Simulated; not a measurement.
The numbers come from plane-wave PAW DFT: PBE, no spin polarisation, 420 eV, 8×8×5 Γ-centred k points, fermi-dirac occupations (width 0.1 eV). Nothing was relaxed.

Computed maps in the lattice plane spanned by a (left to right, 4.57 Å, 14 points from zero) and c (bottom to top, 6.76 Å, 20 points from zero), 90° apart, at height 0.196 along b. The fields are smooth PAW ones with compensation charges, not the true ones near nuclei.

Valence density. Digits on a logarithmic scale: 0 up to 0.03 e/Å³, each further digit a factor of 1.6, 9 from 1.3 e/Å³ up:
```
44457887654444
54445555544556
76444444445788
87533333346899
97533333347899
87533333346899
76444444445788
54445555544556
44457887654444
34569999754333
34579999754333
34569999754333
34457897654333
33455666544333
33445555543333
33455666544333
34457897654333
34569999754333
34579999754333
34569999754333
```

ELF. Ten even steps from '0' (0.02) to '9' (0.84):
```
13543323453111
32255444531244
84125665313799
98212443116999
98301332127999
98212443116999
84125665313799
32255444531244
13543323453111
35532001356422
56531020346543
46531001346533
25533212355311
13554333554200
13566556653100
13554333554200
25533212355311
46531001346533
56531020346543
35532001356422
```

Problem. The cell is LaGa. Which atoms lie within 0.2 Å of this plane, and where (fractions of a and c)?

Solution. Ga at (0.40, 0.44), Ga at (0.40, 0.06). The whole cell:
```yaml
crystal:
  lattice:
    - [4.56686, 0.00000, 0.00000]
    - [2.28343, -6.89487, 0.00000]
    - [0.00000, 0.00000, -6.75663]
  atoms:
    - { symbol: Ga, position: [0.40206, 0.19588, 0.44428] }
    - { symbol: Ga, position: [0.59794, 0.80412, 0.94428] }
    - { symbol: Ga, position: [0.59794, 0.80412, 0.55572] }
    - { symbol: Ga, position: [0.40206, 0.19588, 0.05572] }
    - { symbol: La, position: [0.04827, 0.90346, 0.25000] }
    - { symbol: La, position: [0.95173, 0.09654, 0.75000] }
    - { symbol: La, position: [0.22565, 0.54870, 0.75000] }
    - { symbol: La, position: [0.77435, 0.45130, 0.25000] }
```

Origin: a known structure type with other elements, at an estimated volume, so it need not be a known compound. Caveats: f levels without a U or exact exchange are poorly placed.

The run behind this (8 atoms in its input) took 2.9 min of wall time on one thread (processor not recorded). The program was a development build.
